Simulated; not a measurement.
Theory: DFT PBE, scalar-relativistic, plane waves, PAW. Cutoff 420 eV, Γ-centred meshes of about 0.25 Å⁻¹ or finer for metals and 0.3 Å⁻¹ for insulators (2π included), Gaussian smearing. No spin polarisation.

Relaxed structures of YTl₄P, with energies over the first row. Coordination counts Tl or Y atoms around P (for each partner element, those within 1.25 times its shortest distance or 1.15 times the sum of covalent radii, where it is the nearest in units of that sum or under 1.3; a plus sign parts groups by distance over the sum of covalent radii; the shortest distance is added where it exceeds 1.18 times the sum of covalent radii).

| # | form | sites | V (Å³/atom) | coordination | ΔE (meV/atom) |
| --- | --- | --- | --- | --- | --- |
| 1 | P6/mmm | Y 1b; Tl 2d, 2c; P 1a | 28.7 | P 2 | 0 |
| 2 | P-6m2 | Y 1a; Tl 3j, 1d; P 1b | 34.2 | P 2 | 88 |
| 3 | R3m | Y 3a; Tl 9b, 3a; P 3a | 27.6 | P 9+3 from 3.0 Å | 108 |

A further structure, relaxed alike:

```yaml
crystal:
  lattice:
    - [5.68272, 0.00000, 0.00000]
    - [-2.84136, 4.92138, 0.00000]
    - [0.00000, 0.00000, 5.92557]
  atoms:
    - { symbol: Y, position: [0.00000, 0.00000, 0.50000] }
    - { symbol: Tl, position: [0.33333, 0.66667, 0.75316] }
    - { symbol: Tl, position: [0.66667, 0.33333, 0.75316] }
    - { symbol: Tl, position: [0.66667, 0.33333, 0.24684] }
    - { symbol: Tl, position: [0.33333, 0.66667, 0.24684] }
    - { symbol: P, position: [0.00000, 0.00000, 0.00000] }
```

Q: Place it among the others.

A: It falls between rows 1 and 2, 34 meV/atom above row 1, with space group P6/mmm (No. 191) and 27.6 Å³/atom. Counting Tl or Y atoms around P, this cell and row 1 both have P 2. Y has 2 P at 2.96 Å and 12 Tl at 3.61 Å; Tl has 2 Tl at 2.93–3.00 Å, 3 Tl at 3.28 Å, 3 P at 3.59 Å and 3 Y at 3.61 Å; P is surrounded by 2 Y at 2.96 Å and 12 Tl at 3.59 Å.

The k mesh leaves some 4 meV/atom of noise in the energy of each metallic cell. Spin–orbit coupling, which can matter for Tl, is left out. Row 1 has imaginary phonons (to 28i cm⁻¹ on its k mesh, which matters in a metal), so it may be a saddle point. Other cells relaxed within their symmetry can be saddle points.

Wall-clock times, where recorded: PBE cell relaxation (4 runs, 6 atoms), 71 s to 3.1 min each on one thread; PBE phonon run, 2.3 min on 3 threads. They ran on Intel Xeon at 2.7 GHz. Launch command of the longest: `dft run input.yaml --threads 1 --pin off --max-ram 2560MiB --backend cpu --events-out ev --progress --plain --runs-dir out`. Each time covers all that its run computed. The hosts were shared, and the program was a development build.
